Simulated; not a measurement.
# BeS: a bulk modulus from differences

The cell was reached from a generator's guess, though it ends in a space group that the Crystallography Open Database lists for this formula.

All numbers below come from an electronic-structure code, DFT PBE, scalar-relativistic, plane waves, PAW. The final run on the 2-atom cell used 420 eV, a Γ-centred 8×8×8 mesh, 0.02 eV smearing and no spin polarisation.

```
CELL_PARAMETERS angstrom
0.00000 2.43817 2.43817
2.43817 0.00000 2.43817
2.43817 2.43817 0.00000
ATOMIC_POSITIONS crystal
Be 0.25000 0.25000 0.25000
S 0.00000 0.00000 0.00000
```

The cell was set to several volumes, with shape and atoms relaxed at each where symmetry leaves them free. Pressure is positive in compression, and energies count from the lowest row.

| row | V (Å³/atom) | P (GPa) | ΔE (meV/atom) | gap on mesh (eV) |
| --- | --- | --- | --- | --- |
| 1 | 12.755 | 15.10 | 74.0 | 2.83 |
| 2 | 13.190 | ? | ? | ? |
| 3 | 13.624 | 6.45 | 16.6 | 3.00 |
| 4 | 14.059 | 2.99 | 3.9 | 3.08 |
| 5 | 14.494 | -0.01 | 0.0 | 3.15 |
| 6 | 14.929 | -2.61 | 3.6 | 3.21 |
| 7 | 15.364 | -4.86 | 13.8 | 3.26 |
| 8 | 15.943 | -7.40 | 36.2 | 3.33 |

Problem. Find B = −V·ΔP/ΔV from rows 4 and 6 and from rows 1 and 3, and from the two its slope B′ and its value B0 at zero pressure.

Solution. Rows 4 and 6 give −(14.059 + 14.929)/2 × (-2.61 − (2.99))/(14.929 − 14.059) = 93.3 GPa at a mean pressure of 0.19 GPa. Rows 1 and 3 give −(12.755 + 13.624)/2 × (6.45 − (15.10))/(13.624 − 12.755) = 131.3 GPa at a mean pressure of 10.78 GPa. So B′ = (131.3 − 93.3)/(10.78 − (0.19)) = 3.59 and B0 = 93.3 − 3.59 × (0.19) = 92.6 GPa. A third-order Birch–Murnaghan fit to all the energies gives B0 = 92.9 GPa and B′ = 3.8.

Problem. Estimate the pressure and energy of row 2.

Solution. From row 5, V0 = 14.494 × (1 + (-0.01)/92.6) = 14.492 Å³/atom. Murnaghan's form P = (B0/B′)·[(V0/V)^B′ − 1] gives (92.6/3.59) × [(14.492/13.190)^3.59 − 1] = 10.37 GPa; the computed pressure is 10.46 GPa, so the estimate is off by -0.09 GPa. The work of compression from row 3, with the mean of the two pressures, gives ΔE = 16.6 + (10.37 + 6.45)/2 × (13.624 − 13.190)/160.2 × 1000 = 39.4 meV/atom (1 eV/Å³ = 160.2 GPa); the computed value is 39.4 meV/atom.

Problem. Fit the gap against pressure through the other rows and estimate it at the computed pressure of row 2.

Solution. Over the 7 rows the mean pressure is 1.3800 GPa and the mean gap is 3.123 eV. The sums of products of deviations are S_xx = 350.4 and S_xy = -7.77, so the slope is -7.77/350.4 = -0.02217 (r = -1.00, rms misfit 0.01 eV). At 10.46 GPa the line gives 3.123 + (-0.02217) × (10.46 − 1.3800) = 2.92 eV. The computed value is 2.92 eV, so the line is off by 0.00 eV, no more than the largest miss among the fitted rows (0.01 eV).

Kohn–Sham gaps at this level usually fall short of measured ones. All volumes keep the k mesh of the relaxed cell. A later test with randomly moved atoms came back to the same energy, though modes that don't fit the test's cell weren't probed.

Wall time of the runs with 2 atoms in the input, where recorded: PBE single point (7 runs), 0.88 to 1.1 s each; PBE cell relaxation, 2.1 s. They ran on one thread of Arm Neoverse V1. Launch command: `dft run input.yaml --threads 1 --pin off --max-ram 2560MiB --backend cpu --events-out ev --progress --plain --runs-dir out`. Each time covers all that its run computed. The hosts were shared with other jobs. The program was a development build.
